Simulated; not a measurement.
MoOS as a Janus 2H monolayer, relaxed with r2SCAN. In-plane lattice: a = 2.991 Å, b = 2.991 Å, γ = 120.0°; thickness between the outer nuclei 2.76 Å. Mo is surrounded by 3 O at 2.07 Å and 3 S at 2.37 Å; O is surrounded by 3 Mo at 2.07 Å; S is surrounded by 3 Mo at 2.37 Å.

```
Mo O S
1.0
     2.99082    0.00000    0.00000
    -1.49541    2.59013    0.00000
     0.00000    0.00000   29.95237
Mo O S
1 1 1
Direct
  0.33333 0.66667 0.30583
  0.66667 0.33333 0.34384
  0.66667 0.33333 0.25177
```
Periodic in the plane only; c spans the vacuum.

The questions ask for values computed with a PAW code on this geometry. The calculation is non-magnetic, and the structure need not be a phase that has been made.

Given (12×12×1 mesh): With PBE the valence top lies at Γ and the conduction bottom at K, 1.07 eV higher; the smallest vertical gap, at Γ, is 2.06 eV.

(1) How does the gap change from PBE to r2SCAN (12×12×1)?

(2) Estimate the gap with HSE06 on 6×6×1.

(3) How does the gap change from PBE to PBE0 (6×6×1)?

(4) How does the gap change from PBE to Hartree-Fock (6×6×1)?

(5) Roughly how does the cost of the PBE0 run (6×6×1) compare with r2SCAN's (12×12×1)?

(6) What do these levels agree on?

Answers

(1) r2SCAN gives an indirect gap of 1.17 eV, from Γ to K; the least direct gap is 2.26 eV at Γ. The gap differs by +0.10 eV from PBE's.

(2) With HSE06 the valence top lies at Γ and the conduction bottom at K, 1.62 eV higher; the smallest vertical gap, at K, is 2.72 eV. The gap differs by +0.55 eV from PBE's.

(3) With PBE0 the valence top lies at Γ and the conduction bottom at K, 2.30 eV higher; the smallest vertical gap, at K, is 3.41 eV. The gap differs by +1.23 eV from PBE's.

(4) With Hartree-Fock the valence top lies at Γ and the conduction bottom at K, 6.47 eV higher; the smallest vertical gap, at K, is 6.82 eV. The gap differs by +5.40 eV from PBE's.

(5) About 8 times as much (4 core-minutes against 30 core-seconds, on 4 threads of Intel(R) Xeon(R) Platinum 8259CL CPU @ 2.50GHz (Skylake/Cascade Lake), on a shared host).

(6) r2SCAN covers 17 % of the step from PBE to HSE06, while HSE06 needs about 8 times r2SCAN's rough cost (on a coarser mesh). Among these functionals the gap stays indirect.

The meshes of the hybrids are coarse, so their gaps aren't converged to the digits shown.

For some runs the program warns that the potential is rough where the density is thin, which bears on empty states near the vacuum.
